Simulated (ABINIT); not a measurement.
## TiP: single point with PBE

TiP:

```xyz
2
Lattice="0.0000 2.7753 2.7753 2.7753 0.0000 2.7753 2.7753 2.7753 0.0000" Properties=species:S:1:pos:R:3 pbc="T T T"
Ti    2.7956    2.7787    2.8347
P     1.4165    1.4148    1.3623
```

The cell was built by a generator and needn't be a form met in nature.

The cell isn't the ideal one: atoms moved at random, drawn with an rms of 0.05 Å.

| Property | Result |
| --- | --- |
| Program | ABINIT 10.8.3 (patched build) |
| Task | single point |
| Functional | PBE |
| Potentials or basis | JTH PAW PBE v2.0 |
| Cutoff | 544 eV |
| k mesh | 8 × 8 × 8 |
| Occupations | fermi-dirac, width 0.05 eV |
| Spin | no spin polarisation |

```json
{"Pressure": "0.5 GPa", "Largest force": "0.810 eV/Å", "Band gap on the k mesh": "none (metal or under the smearing width)", "Valence electrons inside the program's atomic spheres": "Ti 10.15; P 1.61"}
```

Forces in eV/Å, atoms in the order of the input:
```
Ti   0.028  0.204 -0.783
P   -0.028 -0.204  0.783
```

Stress tensor (GPa, compression positive):
```
 0.63 -3.70  1.00
-3.70  0.60  0.25
 1.00  0.25  0.20
```

Levels at points of the mesh, in eV from the Fermi level:
| k point | band 4 | band 5 | band 6 | band 7 | band 8 | band 9 | band 10 | band 11 | band 12 | band 13 |
| --- | --- | --- | --- | --- | --- | --- | --- | --- | --- | --- |
| (0.00, 0.00, 0.00) | -33.69 | -11.10 | -2.80 | -2.72 | -2.60 | 0.47 | 0.48 | 3.53 | 4.52 | 4.95 |
| (0.50, 0.00, 0.00) | -33.70 | -9.97 | -4.22 | -2.37 | -2.30 | 0.63 | 0.76 | 0.82 | 2.78 | 2.99 |
| (0.00, 0.50, 0.00) | -33.70 | -9.96 | -4.21 | -2.34 | -2.28 | 0.63 | 0.74 | 0.79 | 2.74 | 2.92 |
| (0.50, 0.50, 0.00) | -33.70 | -9.62 | -4.34 | -2.03 | -1.79 | -0.65 | 1.06 | 1.13 | 1.32 | 1.56 |
| (0.00, 0.00, 0.50) | -33.69 | -10.01 | -4.22 | -2.55 | -2.51 | 0.71 | 0.79 | 1.06 | 3.16 | 3.29 |
| (0.50, 0.00, 0.50) | -33.71 | -9.61 | -4.34 | -1.95 | -1.88 | -0.63 | 1.04 | 1.12 | 1.40 | 1.47 |
| (0.00, 0.50, 0.50) | -33.71 | -9.61 | -4.34 | -1.93 | -1.91 | -0.63 | 1.04 | 1.12 | 1.42 | 1.45 |
| (0.50, 0.50, 0.50) | -33.69 | -9.99 | -4.22 | -2.49 | -2.43 | 0.68 | 0.78 | 0.98 | 3.01 | 3.21 |

Wall time 120 s on 1 thread of Arm Neoverse V2 (shared host), peak memory 0.25 GiB.
